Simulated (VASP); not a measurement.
# TiTe (F-43m) in VASP: reference runs

Reference runs on TiTe: the cell as given and a disturbed copy.

Everything below comes from runs of VASP 6.6.1. Logs are shortened: lines on timing, memory, paths and dates and some standing lists are left out, and cuts for length are marked.

### Step 1. The structure

The structure is cubic, space group F-43m (No. 216). Conventional cell: a = 6.621 Å, b = 6.621 Å, c = 6.621 Å, α = 90.00°, β = 90.00°, γ = 90.00°. Ti (site symmetry -43m) has 4 Te at 2.87 Å as nearest neighbours. Te (site symmetry -43m) has 4 Ti at 2.87 Å as nearest neighbours.

The cell comes from a database or a generator and needn't be the stable form of this composition.

### Step 2. Single point, PBE

Contents of INCAR:

```
  ALGO = Normal
  EDIFF = 1E-7
  ENCUT = 520
  GGA = PE
  ISIF = 2
  ISMEAR = -1
  LASPH = T
  LCHARG = F
  LREAL = F
  LWAVE = F
  NBANDS = 16
  NELM = 100
  PREC = Accurate
  SIGMA = 0.05
```

Contents of KPOINTS:

```
k-points
0
Gamma
  7 7 7
```

Contents of POSCAR:

```
TiTe
1.0
    0.0000000000      3.3105989600      3.3105989600
    3.3105989600      0.0000000000      3.3105989600
    3.3105989600      3.3105989600      0.0000000000
Ti Te
1 1
Direct
    0.0000000000      0.0000000000      0.0000000000
    0.2500000000      0.2500000000      0.2500000000
```

Potentials or basis: VASP PAW PBE potentials, release 64 (Ti_sv, Te).

Command:

```sh
> cat potpaw_PBE.64/Ti_sv/POTCAR potpaw_PBE.64/Te/POTCAR > POTCAR
> mpirun -np 1 vasp_std > vasp.out
```

OUTCAR:

```text
EDIFF = 1E-7
   ENCUT = 520
   GGA = PE
   ISIF = 2
   ISMEAR = -1
   LASPH = T
   LREAL = F
   NELM = 100
   PREC = Accurate

 ion  position               nearest neighbor table
   1  0.000  0.000  0.000-   2 2.87   2 2.87   2 2.87   2 2.87
   2  0.250  0.250  0.250-   1 2.87   1 2.87   1 2.87   1 2.87

  LATTYP: Found a face centered cubic cell.
 ALAT       =     6.6211979200

  Lattice vectors:

 A1 = (   0.0000000000,   3.3105989600,   3.3105989600)
 A2 = (   3.3105989600,   0.0000000000,   3.3105989600)
 A3 = (   3.3105989600,   3.3105989600,   0.0000000000)

Analysis of symmetry for initial positions (statically):
=====================================================================
 Subroutine PRICEL returns:
 Original cell was already a primitive cell.

 Routine SETGRP: Setting up the symmetry group for a
 face centered cubic supercell.

 Subroutine GETGRP returns: Found 24 space group operations
 (whereof 24 operations were pure point group operations)
 out of a pool of 48 trial point group operations.

The static configuration has the point symmetry T_d .

Analysis of symmetry for dynamics (positions and initial velocities):
=====================================================================
 Subroutine PRICEL returns:
 Original cell was already a primitive cell.

 Routine SETGRP: Setting up the symmetry group for a
 face centered cubic supercell.

 Subroutine GETGRP returns: Found 24 space group operations
 (whereof 24 operations were pure point group operations)
 out of a pool of 48 trial point group operations.

The dynamic configuration has the point symmetry T_d .

 Subroutine INISYM returns: Found 24 space group operations
 (whereof 24 operations are pure point group operations),
 and found     1 'primitive' translations

----------------------------------------------------------------------------------------

                                     Primitive cell

  volume of cell :      72.5688

  direct lattice vectors                    reciprocal lattice vectors
     0.000000000  3.310598960  3.310598960    -0.151030072  0.151030072  0.151030072
     3.310598960  0.000000000  3.310598960     0.151030072 -0.151030072  0.151030072
     3.310598960  3.310598960  0.000000000     0.151030072  0.151030072 -0.151030072

  length of vectors
     4.681893949  4.681893949  4.681893949     0.261591759  0.261591759  0.261591759

  position of ions in fractional coordinates (direct lattice)
     0.000000000  0.000000000  0.000000000
     0.250000000  0.250000000  0.250000000

  ion indices of the primitive-cell ions
   primitive index   ion index
                 1           1
                 2           2

----------------------------------------------------------------------------------------

 KPOINTS: k-points

Automatic generation of k-mesh.
 Grid dimensions read from file:
 generate k-points for:    7    7    7

 Generating k-lattice:

  Cartesian coordinates                     Fractional coordinates (reciprocal lattice)
    -0.021575725  0.021575725  0.021575725     0.142857143  0.000000000  0.000000000
     0.021575725 -0.021575725  0.021575725     0.000000000  0.142857143  0.000000000
     0.021575725  0.021575725 -0.021575725     0.000000000  0.000000000  0.142857143

  Length of vectors
     0.037370251  0.037370251  0.037370251

  Shift w.r.t. Gamma in fractional coordinates (k-lattice)
     0.000000000  0.000000000  0.000000000

 Subroutine IBZKPT returns following result:
 ===========================================

 Found     20 irreducible k-points:

 Following reciprocal coordinates:
            Coordinates               Weight
  0.000000  0.000000  0.000000      1.000000
  0.142857  0.000000  0.000000      8.000000
  0.285714  0.000000  0.000000      8.000000
  0.428571  0.000000  0.000000      8.000000
  0.142857  0.142857  0.000000      6.000000
  0.285714  0.142857  0.000000     24.000000
[... 12 lines left out ...]
 -0.428571  0.428571  0.142857     24.000000
 -0.285714  0.428571  0.142857     24.000000
   k-points           NKPTS =     20   k-points in BZ     NKDIM =     20   number of bands    NBANDS=     16
   number of dos      NEDOS =    301   number of ions     NIONS =      2
   total plane-waves  NPLWV =  46656
   dimension x,y,z NGX =    36 NGY =   36 NGZ =   36
   dimension x,y,z NGXF=    72 NGYF=   72 NGZF=   72
   ions per type =               1   1
   NGX,Y,Z   is equivalent  to a cutoff of  12.78, 12.78, 12.78 a.u.
   NGXF,Y,Z  is equivalent  to a cutoff of  25.57, 25.57, 25.57 a.u.
 SYSTEM =  unknown system
   PREC   = accura    normal or accurate (medium, high low for compatibility)
   ISTART =      0    job   : 0-new  1-cont  2-samecut
   ICHARG =      2    charge: 1-file 2-atom 10-const
   ISPIN  =      1    spin polarized calculation?
   LNONCOLLINEAR =      F non collinear calculations
   LSORBIT =      F    spin-orbit coupling
   LASPH  =      T    aspherical Exc in radial PAW
   ENCUT  =  520.0 eV  38.22 Ry    6.18 a.u.   8.71  8.71  8.71*2*pi/ulx,y,z
   NELM   =    100;   NELMIN=  2; NELMDL= -5     # of ELM steps
   EDIFF  = 0.1E-06   stopping-criterion for ELM
   LREAL  =      F    real-space projection
   EDIFFG = 0.1E-05   stopping-criterion for IOM
   NSW    =      0    number of steps for IOM
   IBRION =     -1    ionic relax: 0-MD 1-quasi-New 2-CG
   NFREE  =      0    steps in history (QN), initial steepest desc. (CG)
   ISIF   =      2    stress and relaxation
   ISYM   =      2    0-nonsym 1-usesym 2-fastsym
   POTIM  = 0.5000    time-step for ionic-motion
   TEBEG  =    0.0;   TEEND  =   0.0 temperature during run
   PSTRESS=    0.0 pullay stress
   NELECT =      18.0000    total number of electrons
   NUPDOWN=      -1.0000    fix difference up-down
   EMIN   =  10.00;   EMAX   =-10.00  energy-range for DOS
   EFERMI =   0.00;   METHOD = LEGACY
   ISMEAR =    -1;   SIGMA  =   0.05  broadening in eV -4-tet -1-fermi 0-gaus
   EFERMI_NEDOS =   21; number of points for ismear=-14 and -15
   IALGO  =     38    algorithm
   IMIX   =      4    mixing-type and parameters
     AMIX     =   0.40;   BMIX     =  1.00
     AMIX_MAG =   1.60;   BMIX_MAG =  1.00
  volume/ion in A,a.u.               =      36.28       244.86
  Fermi-wavevector in a.u.,A,eV,Ry     =   1.028606  1.943784 14.395379  1.058030
  Thomas-Fermi vector in A             =   2.162611
   LORBIT       =      0    0 simple, 1 ext, 2 COOP (PROOUT), +10 PAW based schemes
   GGA     = PE    functional components
   LHFCALC =     F    Hartree Fock is set to
   AEXX    =    0.0000 exact exchange contribution
   IVDW    =     0    specifies the selected vdW correction
   LEPSILON=     F    determine dielectric tensor
   LRPA    =     F    only Hartree local field effects (RPA)
 non-spin polarized calculation
  energy-cutoff  :      520.00
  volume of cell :       72.57
 maximum number of plane-waves:      1968
   NGX = 17   NGY = 17   NGZ = 17

 number of electron      17.9999997 magnetization

 Free energy of the ion-electron system (eV)
  ---------------------------------------------------
  ext. energy  EPLUGINS =         0.00000000
  ---------------------------------------------------
  free energy    TOTEN  =       -10.83150788 eV

  energy without entropy =      -10.77145260  energy(sigma->0) =      -10.80148024

 E-fermi :   4.2762     XC(G=0):  -8.2869

 val. band max:        4.2583276605   @ k =  -0.2857   0.1429   0.0000
 cond. band min:       4.2834150981   @ k =  -0.2857   0.4286   0.1429
 fundamental gap:      0.0250874376
 Fermi energy:         4.2762088193

 k-point     1 :       0.0000    0.0000    0.0000
  band No.  band energies     occupation
      1     -53.5339      2.00000
      2     -29.8049      2.00000
      3     -29.8049      2.00000
      4     -29.8049      2.00000
      5      -7.6078      2.00000
      6       1.3300      2.00000
[... 8 lines left out ...]
     15       8.9552      0.00000
     16       8.9552      0.00000

 k-point     2 :       0.1429    0.0000    0.0000
  band No.  band energies     occupation
      1     -53.5338      2.00000
      2     -29.8059      2.00000
      3     -29.8051      2.00000
      4     -29.8051      2.00000
      5      -7.5351      2.00000
      6       0.9687      2.00000
[... 8 lines left out ...]
     15       8.9346      0.00000
     16       9.2164      0.00000

 k-point     3 :       0.2857    0.0000    0.0000
  band No.  band energies     occupation
      1     -53.5338      2.00000
      2     -29.8079      2.00000
      3     -29.8054      2.00000
      4     -29.8054      2.00000
      5      -7.3624      2.00000
      6       0.3188      2.00000
[... 8 lines left out ...]
     15       9.3309      0.00000
     16       9.5717      0.00000

 k-point     4 :       0.4286    0.0000    0.0000
  band No.  band energies     occupation
      1     -53.5337      2.00000
      2     -29.8096      2.00000
      3     -29.8057      2.00000
      4     -29.8057      2.00000
      5      -7.2130      2.00000
      6      -0.1216      2.00000
[... 8 lines left out ...]
     15       9.6319      0.00000
     16       9.6319      0.00000
[... 248 lines left out ...]
 k-point    18 :      -0.4286    0.2857    0.1429
  band No.  band energies     occupation
      1     -53.5337      2.00000
      2     -29.8093      2.00000
      3     -29.8069      2.00000
      4     -29.8061      2.00000
      5      -7.1235      2.00000
      6       0.1403      2.00000
[... 8 lines left out ...]
     15       8.8776      0.00000
     16       9.6979      0.00000

 k-point    19 :      -0.4286    0.4286    0.1429
  band No.  band energies     occupation
      1     -53.5336      2.00000
      2     -29.8095      2.00000
      3     -29.8070      2.00000
      4     -29.8066      2.00000
      5      -7.0756      2.00000
      6       0.0650      2.00000
[... 8 lines left out ...]
     15       8.7982      0.00000
     16      10.2617      0.00000

 k-point    20 :      -0.2857    0.4286    0.1429
  band No.  band energies     occupation
      1     -53.5336      2.00000
      2     -29.8093      2.00000
      3     -29.8074      2.00000
      4     -29.8065      2.00000
      5      -7.0620      2.00000
      6       0.3075      2.00000
[... 8 lines left out ...]
     15       9.2449      0.00000
     16       9.9857      0.00000

------------------------ aborting loop because EDIFF is reached ----------------------------------------

  FORCE on cell =-STRESS in cart. coord.  units (eV):
  Direction    XX          YY          ZZ          XY          YZ          ZX
  --------------------------------------------------------------------------------------
  -------------------------------------------------------------------------------------
  Total       -2.8142879     -2.8142879     -2.8142879      0.0000000      0.0000000      0.0000000
  in kB      -62.1340099    -62.1340099    -62.1340099      0.0000000      0.0000000      0.0000000
  external PRESSURE =     -62.1340099 kB  Pullay stress =       0.0000000 kB

 VOLUME and BASIS-vectors are now :
 -----------------------------------------------------------------------------
  energy-cutoff  :      520.00
  volume of cell :       72.57
      direct lattice vectors                 reciprocal lattice vectors
     0.000000000  3.310598960  3.310598960    -0.151030072  0.151030072  0.151030072
     3.310598960  0.000000000  3.310598960     0.151030072 -0.151030072  0.151030072
     3.310598960  3.310598960  0.000000000     0.151030072  0.151030072 -0.151030072

 POSITION                                       TOTAL-FORCE (eV/Angst)
 -----------------------------------------------------------------------------------
      0.00000      0.00000      0.00000        -0.000000      0.000000      0.000000
      1.65530      1.65530      1.65530         0.000000     -0.000000     -0.000000
 -----------------------------------------------------------------------------------
    total drift:                                0.000000      0.000000      0.000000

  FREE ENERGIE OF THE ION-ELECTRON SYSTEM (eV)
  ---------------------------------------------------
  free  energy   TOTEN  =       -10.8315078798 eV

  energy  without entropy=      -10.7714526004  energy(sigma->0) =      -10.80148024
```

It took 42 s on 1 thread of Intel Xeon Platinum 8259CL at 2.50GHz (Skylake/Cascade Lake), shared host; peak memory 0.21 GiB.

What came out:

```
Free energy            : -10.8315 eV
Pressure               : -6.2 GPa
Band gap on the k mesh : none (metal or under the smearing width)
```

Spin-orbit coupling is left out, which matters for the levels of Te.

[end of part 1 of 2]
